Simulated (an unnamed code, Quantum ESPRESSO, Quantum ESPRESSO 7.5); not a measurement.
**honeycomb GaN, layer by layer**

What does each added layer of honeycomb GaN bring in screening, and what does it do to the gap?

Method: plane-wave DFT, PBE, PseudoDojo norm-conserving pseudopotentials (geometry by the unnamed code with PAW datasets; geometry under PBE and PBE-D3(BJ)), in Quantum ESPRESSO 7.5.

**1. The starting structure**

The cell holds 2 atoms: 1 N and 1 Ga. Its edges and angles: a = 3.210 Å, b = 3.210 Å, c = 17.000 Å, α = 90.0°, β = 90.0°, γ = 120.0°. It derives from GaN. Vacuum lies along c.

Coordinates:

```cif
data_structure
_symmetry_space_group_name_H-M 'P 1'
_symmetry_Int_Tables_number 1
_cell_length_a 3.2100
_cell_length_b 3.2100
_cell_length_c 17.0000
_cell_angle_alpha 90.000
_cell_angle_beta 90.000
_cell_angle_gamma 120.000
_cell_volume 151.70
loop_
_atom_site_label
_atom_site_type_symbol
_atom_site_fract_x
_atom_site_fract_y
_atom_site_fract_z
_atom_site_occupancy
N1 N 0.66667 0.33333 0.50000 1
Ga2 Ga 0.33333 0.66667 0.50000 1
```

This sheet is a model structure: its symmetry is held, and its stability is not tested here.

**2. Geometry from the unnamed code, 1 layer**

The geometry comes first, from a plane-wave PAW code, so that the later runs on this slab share one structure.

input.yaml reads:

```yaml
crystal:
  lattice:
    - [3.21, 0.0, 0.0]
    - [-1.605, 2.7799415461, 0.0]
    - [0.0, 0.0, 17.0]
  atoms:
    - { symbol: "N", position: [0.6666666667, 0.3333333333, 0.5] }
    - { symbol: Ga, position: [0.3333333333, 0.6666666667, 0.5] }
kpoints:
  mp_grid: { grid: [12, 12, 1] }
hamiltonian:
  xc: pbe
scf:
  occupations: { method: fermi_dirac, width: 0.05 }
  convergence: { dr2_threshold: 1.0e-08 }
efield:
  axis: 3
  dipole_correction: true
  ramp_position: 0.97
  ramp_width: 0.04
relax:
  f_tol: 0.01
  cell: { fix: [c, alpha, beta] }
output:
  write_potential: true
  write_density: true
  volumetric_format: npy
```

Started as:

```
$ dft run input.yaml --threads 4 --pin off --max-ram 8192MiB --backend cpu --events-out ev --progress --plain --runs-dir out
```

Numbers of over 12 decimals in the logs are rounded to 6 here.

Log:

```text
Warning: relax.cell: scf.convergence.dr2_threshold = 1e-8 eV is looser than the 2e-10 eV advised for a relaxation that steers and ends on the stress (1e-10 eV for each atom of the cell: 2). What an SCF threshold leaves in a stress goes as its square root, and in the free energy as the threshold itself, and one threshold admits the most on a small cell: [figures from the program's tests cut] Set scf.convergence.dr2_threshold to 2e-10 eV or tighter. The threshold is an SCF's pass mark: one that does not reach it within its budget of iterations ends unconverged, or closes short of it on a stop that the run arms, and scf.convergence.dr2_threshold's page says what that costs each kind of run
Engine: dft, aarch64-unknown-linux-gnu
Pseudopotentials: kind: paw
Pseudopotential: N, paw, valence charge 5, recommended cutoff 420 eV (normal), N.paw
Pseudopotential: Ga, paw, valence charge 13, recommended cutoff 420 eV (normal), Ga.paw
Functional definition: PBE
  parameter kappa = 0.804
  parameter beta = 0.066725
  exchange = pbe_x(kappa = kappa, mu = beta*pi^2/3)
  correlation = pbe_c(beta = beta)
Crystal: 2 atoms, lattice volume = 151.701 Å³
Basis set: ecut = 420 eV, 2985 PW (Γ), exchange–correlation on 48×48×240 points (8 copies of the dense FFT grid, shifted against one another)
Bands: 13, of which v1, the nominal top of the filled ones, is band 9 counted from 1 (8 counted from 0)
Symmetry: 6 space group operations
k-points: 19 of 144 (time reversal used)
Non-local potential: N, projectors of the file, l = 0: 2, l = 1: 2, l = 2: 1
Non-local potential: Ga, projectors of the file, l = 0: 2, l = 1: 2, l = 2: 3, l = 3: 1
PAW form: soft (Blöchl's): semilocal exchange-correlation on the pseudo side does not see the compensation charge
PAW one-centre angular grid: N, 110 points (default); XC on 64 Gauss nodes
PAW one-centre angular grid: Ga, 590 points (default); XC on 64 Gauss nodes
Initial density: superposition of atomic densities (neutral atoms: chi_scale 0, normalization atom), corrected by the library's trained network
Initial wavefunctions: pseudopotential atomic-orbital guess
Functional: x = pbe(κ = 0.804, μ = 0.219515), c = pbe(β = 0.066725)
SCF iter   1: F=—  HF=-4167.205878 eV  |F-HF|=—  |Δ(HF+E_count)|=         —  Δρ=2.17e-3  dr2=6.03e-3  ethr=1.77e-3  p=-0.000 e·Å  D=-2.07e-4 V/Å  ΔV_dip=0.00 eV  dr2_dipole=3.23e-8  V_vac-E_F(+/−)=3.97/3.97 eV  ⟨swp⟩=6.0  Hψ=1446  notcnv=0
efield: sawtooth ramp at fractional position 0.9700 (set: `efield.ramp_position`, or a place that a band, a saddle search or an elastic batch's reference lends), width 0.0400; the density the first Hamiltonian is built on has a dipole p = -0.000 e·Å; the dipole correction subtracts the counter field D = -2.07e-4 V/Å, which shifts the + side's vacuum level by +0.00 eV against the − side's; the planar-averaged density in the ramp window peaks in size at 3.5e-5 e/Å³
preconditioner: auto → none  [insulator: Δε(μ)=2.102 eV  Ē_g=16.011 eV  σ=0.050 eV  W_gap=1.00  n_scr=10 (ndim 8)  ℏωp=12.8 eV  f_vac=0.761  D(μ)=0.00/eV (n_scr^D=0)  ε∞_Penn≈1.6]
SCF iter   2: F=—  HF=-4167.206411 eV  |F-HF|=—  |Δ(HF+E_count)|=   5.33e-4  Δρ=1.31e-3  dr2=2.55e-3  ethr=3.35e-5  p=-0.000 e·Å  D=-6.83e-5 V/Å  ΔV_dip=0.00 eV  dr2_dipole=1.36e-10  V_vac-E_F(+/−)=4.14/4.14 eV  ⟨swp⟩=2.2  Hψ=644  notcnv=0
SCF iter   3: F=—  HF=-4167.206136 eV  |F-HF|=—  |Δ(HF+E_count)|=   2.75e-4  Δρ=4.84e-4  dr2=2.02e-4  ethr=1.42e-5  p=-0.000 e·Å  D=-6.94e-5 V/Å  ΔV_dip=0.00 eV  dr2_dipole=2.04e-9  V_vac-E_F(+/−)=4.12/4.12 eV  ⟨swp⟩=2.1  Hψ=364  notcnv=0
SCF iter   4: F=—  HF=-4167.206460 eV  |F-HF|=—  |Δ(HF+E_count)|=   3.24e-4  Δρ=5.93e-5  dr2=3.89e-6  ethr=1.12e-6  p=-0.000 e·Å  D=-1.34e-5 V/Å  ΔV_dip=0.00 eV  dr2_dipole=4.74e-11  V_vac-E_F(+/−)=4.17/4.17 eV  ⟨swp⟩=2.0  Hψ=405  notcnv=0
SCF iter   5: F=—  HF=-4167.206461 eV  |F-HF|=—  |Δ(HF+E_count)|=   8.76e-7  Δρ=2.17e-5  dr2=4.45e-7  ethr=2.16e-8  p=-0.000 e·Å  D=-5.86e-6 V/Å  ΔV_dip=0.00 eV  dr2_dipole=2.94e-12  V_vac-E_F(+/−)=4.18/4.18 eV  ⟨swp⟩=2.0  Hψ=469  notcnv=0
SCF iter   6: F=—  HF=-4167.206463 eV  |F-HF|=—  |Δ(HF+E_count)|=   2.66e-6  Δρ=5.87e-6  dr2=4.60e-8  ethr=2.47e-9  p=-0.000 e·Å  D=-8.60e-6 V/Å  ΔV_dip=0.00 eV  dr2_dipole=2.10e-11  V_vac-E_F(+/−)=4.18/4.18 eV  ⟨swp⟩=2.0  Hψ=469  notcnv=0
SCF iter   7: F=-4167.206464 eV  HF=-4167.206464 eV  |F-HF|=3.00e-11  |Δ(HF+E_count)|=   1.00e-7  Δρ=1.77e-6  dr2=3.86e-9  ethr=5.56e-11  p=-0.000 e·Å  D=-4.97e-6 V/Å  ΔV_dip=0.00 eV  dr2_dipole=7.75e-12  V_vac-E_F(+/−)=4.18/4.18 eV  ⟨swp⟩=8.6  Hψ=1493  notcnv=0
SCF 1 converged in 7 iterations: F = -4167.206464 eV  dr2 = 3.86e-9
  greatest PAW one-centre occupation: 0.996 electrons in one spin orbital (limit 2), on the Ga atom at site 1 (counted from 0), in its partial waves of l = 2
relax step   1: F+E_penalty+E_count = -4167.20646358 eV  Δ(F+E_penalty+E_count) = +0.000e0 eV  max|allowed force component| = 4.332e-6 eV/Å  Δτ_max = 0.0000 Å  P = +0.054 GPa  Ω = 151.701 Å³  fix = [c, alpha, beta]  reactions: c +0.000 GPa  (7 SCF iters, accepted)
Crystal: 2 atoms, lattice volume = 151.809 Å³
Initial density: handed on by an earlier stage of this run
Initial wavefunctions: those handed on with the density
iter 1 solved again at ethr=9.62e-8 eV; its pass at ethr=3.10e-3 eV (dr2=1.73e-5 eV) is discarded
SCF iter   1: F=—  HF=-4167.206461 eV  |F-HF|=—  |Δ(HF+E_count)|=         —  Δρ=9.44e-5  dr2=1.76e-5  ethr=9.62e-8  p=-0.000 e·Å  D=-4.97e-6 V/Å  ΔV_dip=0.00 eV  dr2_dipole=1.33e-11  V_vac-E_F(+/−)=4.18/4.18 eV  ⟨swp⟩=2.2  Hψ=1667  notcnv=0
efield: sawtooth ramp at fractional position 0.9700 (set: `efield.ramp_position`, or a place that a band, a saddle search or an elastic batch's reference lends), width 0.0400; the density the first Hamiltonian is built on has a dipole p = -0.000 e·Å; the dipole correction subtracts the counter field D = -4.97e-6 V/Å, which shifts the + side's vacuum level by +0.00 eV against the − side's; the planar-averaged density in the ramp window peaks in size at 8.1e-6 e/Å³
preconditioner: auto → none  [insulator: Δε(μ)=2.157 eV  Ē_g=16.068 eV  σ=0.050 eV  W_gap=1.00  n_scr=10 (ndim 8)  ℏωp=12.8 eV  f_vac=0.760  D(μ)=0.00/eV (n_scr^D=0)  ε∞_Penn≈1.6]
SCF iter   2: F=—  HF=-4167.206466 eV  |F-HF|=—  |Δ(HF+E_count)|=   5.49e-6  Δρ=7.44e-5  dr2=7.83e-6  ethr=9.62e-8  p=-0.000 e·Å  D=-7.78e-6 V/Å  ΔV_dip=0.00 eV  dr2_dipole=6.96e-12  V_vac-E_F(+/−)=4.19/4.18 eV  ⟨swp⟩=2.0  Hψ=406  notcnv=0
SCF iter   3: F=—  HF=-4167.206458 eV  |F-HF|=—  |Δ(HF+E_count)|=   8.22e-6  Δρ=1.26e-5  dr2=1.10e-7  ethr=4.35e-8  p=-0.000 e·Å  D=-6.57e-6 V/Å  ΔV_dip=0.00 eV  dr2_dipole=5.16e-16  V_vac-E_F(+/−)=4.18/4.18 eV  ⟨swp⟩=2.1  Hψ=310  notcnv=0
SCF iter   4: F=—  HF=-4167.206458 eV  |F-HF|=—  |Δ(HF+E_count)|=   1.94e-9  Δρ=2.41e-6  dr2=4.71e-9  ethr=5.56e-11  p=-0.000 e·Å  D=-6.58e-6 V/Å  ΔV_dip=0.00 eV  dr2_dipole=4.97e-16  V_vac-E_F(+/−)=4.18/4.18 eV  ⟨swp⟩=8.5  Hψ=1524  notcnv=0
SCF iter   5: F=-4167.206458 eV  HF=-4167.206458 eV  |F-HF|=2.12e-10  |Δ(HF+E_count)|=   3.37e-9  Δρ=4.72e-7  dr2=2.26e-10  ethr=2.62e-11  p=-0.000 e·Å  D=-6.60e-6 V/Å  ΔV_dip=0.00 eV  dr2_dipole=6.56e-16  V_vac-E_F(+/−)=4.18/4.18 eV  ⟨swp⟩=7.8  Hψ=1405  notcnv=0
SCF 2 converged in 5 iterations: F = -4167.206458 eV  dr2 = 2.26e-10
relax step   2: F+E_penalty+E_count = -4167.20645808 eV  Δ(F+E_penalty+E_count) = +5.492e-6 eV  max|allowed force component| = 6.404e-6 eV/Å  Δτ_max = 0.0000 Å  P = +0.026 GPa  Ω = 151.809 Å³  energy of the carried Pulay correction = -4.558e-5 eV  fix = [c, alpha, beta]  reactions: c -0.000 GPa  (5 SCF iters, accepted)
Initial wavefunctions: pseudopotential atomic-orbital guess (no wavefunctions were taken with the density)
iter 1 solved again at ethr=4.74e-8 eV; its pass at ethr=3.10e-3 eV (dr2=8.54e-6 eV) is discarded
SCF iter   1: F=—  HF=-4167.206488 eV  |F-HF|=—  |Δ(HF+E_count)|=         —  Δρ=1.54e-6  dr2=6.97e-10  ethr=4.74e-8  p=-0.000 e·Å  D=-6.60e-6 V/Å  ΔV_dip=0.00 eV  dr2_dipole=4.53e-16  V_vac-E_F(+/−)=4.18/4.18 eV  ⟨swp⟩=4.1  Hψ=2321  notcnv=0
efield: sawtooth ramp at fractional position 0.9700 (set: `efield.ramp_position`, or a place that a band, a saddle search or an elastic batch's reference lends), width 0.0400; the density the first Hamiltonian is built on has a dipole p = -0.000 e·Å; the dipole correction subtracts the counter field D = -6.60e-6 V/Å, which shifts the + side's vacuum level by +0.00 eV against the − side's; the planar-averaged density in the ramp window peaks in size at 8.1e-6 e/Å³
eigensolver tolerance schedule: the retry pair's looser diagonalisation over-reported the residual by 12253.37 of it (diagonalisation noise at 0.23 of the residual, at the tolerance the schedule requests for it); recorded, not acted on — ethr = c·dr2/N_el stays at c = 1.0e-1
preconditioner: auto → none  [insulator: Δε(μ)=2.159 eV  Ē_g=16.071 eV  σ=0.050 eV  W_gap=1.00  n_scr=10 (ndim 8)  ℏωp=12.8 eV  f_vac=0.760  D(μ)=0.00/eV (n_scr^D=0)  ε∞_Penn≈1.6]
SCF iter   2: F=-4167.206497 eV  HF=-4167.206497 eV  |F-HF|=3.27e-10  |Δ(HF+E_count)|=   8.67e-6  Δρ=9.07e-7  dr2=5.66e-10  ethr=3.87e-12  p=-0.000 e·Å  D=-6.58e-6 V/Å  ΔV_dip=0.00 eV  dr2_dipole=1.89e-16  V_vac-E_F(+/−)=4.18/4.18 eV  ⟨swp⟩=11.8  Hψ=1883  notcnv=0
SCF 3 converged in 2 iterations: F = -4167.206497 eV  dr2 = 5.66e-10
relax step   3: F+E_penalty+E_count = -4167.20649661 eV  Δ(F+E_penalty+E_count) = -3.853e-5 eV  max|allowed force component| = 6.336e-6 eV/Å  Δτ_max = 0.0000 Å  P = +0.026 GPa  Ω = 151.809 Å³  fix = [c, alpha, beta]  reactions: c -0.000 GPa  stress off target by 3.93e-2 GPa on what of the cell is left free  SCF on the basis re-selected at this cell (its energy is not comparable with the rows above)  (2 SCF iters)
basis re-selected at this cell: Δ(F+E_penalty+E_count) = -3.853e-5 eV, ΔP = +0.000 GPa vs the last step (what re-selecting the basis moved, of the pressure what is left beyond the Pulay correction that the steps carried, after the strain that the cell walked since its last selection, with what the two solves' SCF thresholds leave and, on support functions, any second-order correction that the steps lacked; it is no m [...]
WARN: The output density's exchange-correlation potential varies sharply where the density is thin. Do not read a vacuum level from v_tot or v_xc, or from such a field of the output density. On a cell that repeats whose density bears no net charge and no dipole along the vacuum's axis use v_es (v_loc + v_h of the components); under efield.dipole_correction with no amplitude use v_es + v_field, which holds any externa [...]
SCF converged after 2 iterations
Free energy (F): -4167.206497 eV
Harris-Foulkes:  -4167.206497 eV  (|F-HF|=3.27e-10)
Internal energy: -4167.206497 eV  (E = F + TS)
E sigma→0 (E₀):  -4167.206497 eV
Fermi energy:    -1.981455 eV
Dipole field:    D = -0.000007 V/Å  (p = -0.000006 e·Å, saw-weighted, corrected)
Work function:   Φ+ = 4.1834 eV   Φ− = 4.1833 eV
Levels:          The Fermi level and band energies are counted from a zero that moves with the ramp; work functions are not
--- Per-component energies (eV) ---
  E_band       = -229.732214
  E_kinetic    = 244.537619
  E_local      = -9632.746952  (includes V_loc(G=0)·N_el)
  E_nonlocal   = 472.860891
  E_hartree    = 4626.020249
  E_xc         = -127.706816
  E_vxc        = -132.440514  (∫ρ·V_xc dr)
  E_paw        = -2118.370897  (= ΣΔE_a)
  E_vpaw       = -433.983155  (= ΣTr[D̂ρ^β])
  E_aug_tail   = -0.000031  (compensation charges beyond the density's cutoff)
  E_efield     = 0.000000  (sawtooth field / dipole correction)
  E_vefield    = 0.000020  (∫n·V_field dr)
  E_ewald      = 2368.199439
  E_smearing   = -0.000000  (= −TS)
  E_closure    = -0.000000  (closes the sum)
  Σ components = -4167.206497   (vs F -4167.206497, Δ=0.00e0)
--- Forces (eV/Å), atoms counted from 1 ---
  atom   1  N      0.00000000     0.00000000    -0.00000633
  atom   2  Ga    -0.00000000    -0.00000000     0.00000634
  max |Σ_I F_I| component: 1.57e-8 eV/Å
--- Stress (GPa, compression-positive) ---
        0.039273       0.000000       0.000000
        0.000000       0.039273       0.000000
        0.000000       0.000000      -0.000013
  P = ⅓ Tr σ = 0.0262 GPa (0.262 kbar)
--- Band table (eV; the first three rows and the last of 19) ---
  k-point 0: bands = [... 5 lower, -15.5561, -5.6640, -3.3904, -3.3904, -0.9337, 1.6962, 1.9785, 2.8718]
  k-point 1: bands = [... 5 lower, -15.5186, -5.5545, -4.0160, -3.5322, -0.4743, 1.7884, 2.1453, 3.0354]
  k-point 2: bands = [... 5 lower, -15.4008, -5.2541, -5.2371, -3.8976, 0.3149, 2.0282, 2.6062, 3.4941]
  k-point 18: bands = [... 5 lower, -14.0239, -8.6431, -7.3396, -3.0930, 1.9789, 4.2932, 5.7833, 6.2500]
--- Relaxed structure (2 steps of the walk, 2 accepted, 1 SCFs on fresh bases) ---
  F+E_penalty+E_count = -4167.20649661 eV   max|allowed force component| = 6.336e-6 eV/Å   (the final SCF, on the basis selected at the relaxed cell)
  cell:  # Å, volume = 151.8090 Å³
    - [3.211138, 0, 0]
    - [-1.605569, 2.780927, 0]
    - [0, 0, 17.0]
  atoms:
    - { symbol: N, position: [0.666667, 0.333333, 0.500000] }
    - { symbol: Ga, position: [0.333333, 0.666667, 0.500000] }
```

It took 3 s on 4 threads of Arm Neoverse V1, shared host; peak memory 0.45 GiB; 11 s of CPU time.

Little changed from the start: no atom moved by 0.005 Å and no cell edge by 0.1 %.

Read from the output:

```
free energy                                                      : -4167.2065 eV
Fermi energy                                                     : -1.981 eV
gap by band count                                                : 2.159 eV
symmetry operations                                              : 6
dipole along the normal                                          : -5.54e-6 e·Å
vacuum level at the upper face over a Fermi level inside the gap : 4.183 eV
vacuum level at the lower face over a Fermi level inside the gap : 4.183 eV
```

(Part 1 of 7 ends here.)

[Logs are printed without paths, hosts, clocks, repeated set-up lines and the standing remarks that a program may print on its own settings, such as how far it seeks lower states.]

[Hosts, paths, dates, database ids (printed as entryN), source tags and the programs' standing remarks are cut or masked in the printed files.]

[Maps of the electrostatic potential energy from the unnamed code leave out the sawtooth potential of an applied field or a dipole correction, so their vacuum need not be flat; planar profiles and work functions include it.]
